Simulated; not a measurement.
Input

```yaml
crystal:
  lattice:
    - [0.0, 2.4754914232, 2.4754914232]
    - [2.4754914232, 0.0, 2.4754914232]
    - [2.4754914232, 2.4754914232, 0.0]
  atoms:
    - { symbol: Be, position: [0.125, 0.125, 0.125] }
    - { symbol: Be, position: [0.875, 0.875, 0.875] }
hamiltonian:
  xc: lda
  pseudopotentials:
    kind: paw
    paw:
      Be: "pseudopotentials/Be.paw"
basis:
  ecutwfc: 420
  fft_grid_basis: typed
kpoints:
  mp_grid: { grid: [13, 13, 13], shift: [0, 0, 0] }
magnetization:
  spin_polarized: false
scf:
  occupations: { method: fermi_dirac, width: 0.1 }
  lower_state_search: "off"
output:
  stress: true
  write_density: true
  write_potential: true
  elf: true
  volumetric_format: npy
```

and its output:

```
Warning: the record states the generating functional pbe (its physics header spells it `PBE`), which answers neither for hamiltonian.xc's functional nor for the lda family's — results may be inconsistent (PPs are generated against a specific XC)
Engine: dft, x86_64-unknown-linux-gnu
Pseudopotentials: kind: paw
Pseudopotential: Be, paw, valence charge 2, recommended cutoff 420 eV (normal) 
Functional definition: SPW92
  exchange = slater_x
  correlation = pw_c
Crystal: 2 atoms, lattice volume = 30.340 Å³
Basis set: ecut = 420 eV, 609 PW (Γ)
Bands: 6, of which v1, the nominal top of the filled ones, is band 2 counted from 1 (1 counted from 0)
Symmetry: 48 space group operations
Space group: Fd-3m (ITA 227), of the structure as read, at distance tolerance 3.1e-5 Å
k-points: 84 of 2197
Non-local potential: Be, projectors of the file, l = 0: 2, l = 1: 2, l = 2: 1
PAW form: soft (Blöchl's): semilocal exchange-correlation on the pseudo side does not see the compensation charge
PAW frozen core: Be, regenerated for the run's functional, and the local potential with it (the file was generated under x = pbe(κ = 0.804, μ = 0.2195149727645171), c = pbe(β = 0.06672455060314922))
PAW one-centre angular grid: Be, 110 points (default); XC on 64 Gauss nodes
Initial density: superposition of atomic densities (neutral atoms: chi_scale 0, normalization atom), corrected by the library's trained network
Initial wavefunctions: pseudopotential atomic-orbital guess
Functional: x = slater, c = lda
SCF iter   1: F=—  HF=-172.971587 eV  |F-HF|=—  |Δ(HF+E_count)|=         —  Δρ=2.80e-3  dr2=1.58e-3  ethr=1.77e-3  ⟨swp⟩=5.4  Hψ=4683  notcnv=0
SCF iter   2: F=—  HF=-172.971925 eV  |F-HF|=—  |Δ(HF+E_count)|=   3.37e-4  Δρ=1.40e-3  dr2=3.77e-4  ethr=3.96e-5  ⟨swp⟩=1.2  Hψ=1190  notcnv=0
SCF iter   3: F=—  HF=-172.972104 eV  |F-HF|=—  |Δ(HF+E_count)|=   1.79e-4  Δρ=4.78e-5  dr2=7.57e-7  ethr=9.42e-6  ⟨swp⟩=2.0  Hψ=634  notcnv=0
SCF iter   4: F=—  HF=-172.972104 eV  |F-HF|=—  |Δ(HF+E_count)|=   1.71e-7  Δρ=3.10e-6  dr2=1.59e-9  ethr=1.89e-8  ⟨swp⟩=2.0  Hψ=654  notcnv=0
iter 5 did not close the SCF: its close was put off for the readings that it lacked (scf_convergence_deferred on its scf_iter line)
SCF iter   5: F=-172.972104 eV  HF=-172.972104 eV  |F-HF|=5.40e-12  |Δ(HF+E_count)|=   1.60e-9  Δρ=2.61e-7  dr2=9.71e-12  ethr=3.97e-11  ⟨swp⟩=2.2  Hψ=682  notcnv=0
SCF iter   6: F=-172.972104 eV  HF=-172.972104 eV  |F-HF|=5.68e-14  |Δ(HF+E_count)|=  5.66e-12  Δρ=1.66e-9  dr2=9.26e-16  ethr=1.00e-12  ⟨swp⟩=3.5  Hψ=1735  notcnv=0
SCF 1 converged in 6 iterations: F = -172.972104 eV  dr2 = 9.26e-16
SCF converged after 6 iterations
Free energy (F): -172.972104 eV
Harris-Foulkes:  -172.972104 eV  (|F-HF|=5.68e-14)
Internal energy: -172.942439 eV  (E = F + TS)
E sigma→0 (E₀):  -172.957271 eV
Entropy (-TS):   -0.029665 eV (-14.833 meV/atom)
Fermi energy:    2.043192 eV
--- Per-component energies (eV) ---
  E_band       = -2.666016
  E_kinetic    = 31.718925
  E_local      = -10.587585  (includes V_loc(G=0)·N_el)
  E_nonlocal   = 11.682889
  E_hartree    = 1.665232
  E_xc         = -34.548767
  E_vxc        = -35.685400  (∫ρ·V_xc dr)
  E_paw        = -110.264951  (= ΣΔE_a)
  E_vpaw       = -3.125307  (= ΣTr[D̂ρ^β])
  E_aug_tail   = -0.000001  (compensation charges beyond the density's cutoff)
  E_ewald      = -62.668754
  E_core_change = 0.060574  (= ΣΔE_core)
  E_smearing   = -0.029665  (= −TS)
  E_closure    = 0.000000  (closes the sum)
  Σ components = -172.972104   (vs F -172.972104, Δ=0.00e0)
--- Stress (GPa, compression-positive) ---
       -3.230824       0.000000       0.000000
       -0.000000      -3.230824       0.000000
        0.000000       0.000000      -3.230824
  P = ⅓ Tr σ = -3.2308 GPa (-32.308 kbar)
--- Band table (eV; the first three rows and the last of 84) ---
  k-point 0: bands = ["-5.0165", "6.6271", "6.6271", "6.6271", "9.1588", "9.1588"]
  k-point 1: bands = ["-4.9299", "5.9429", "6.4359", "6.4359", "9.4081", "9.4081"]
  k-point 2: bands = ["-4.6704", "4.6130", "6.0366", "6.0366", "9.9245", "9.9245"]
  k-point 83: bands = ["-0.0744", "0.7594", "1.1844", "1.6960", "10.8916", "11.2870"]
```

Run time: the run behind this (2 atoms in its input) took 0.42 s on 2 threads (processor not recorded). The program was a development build.
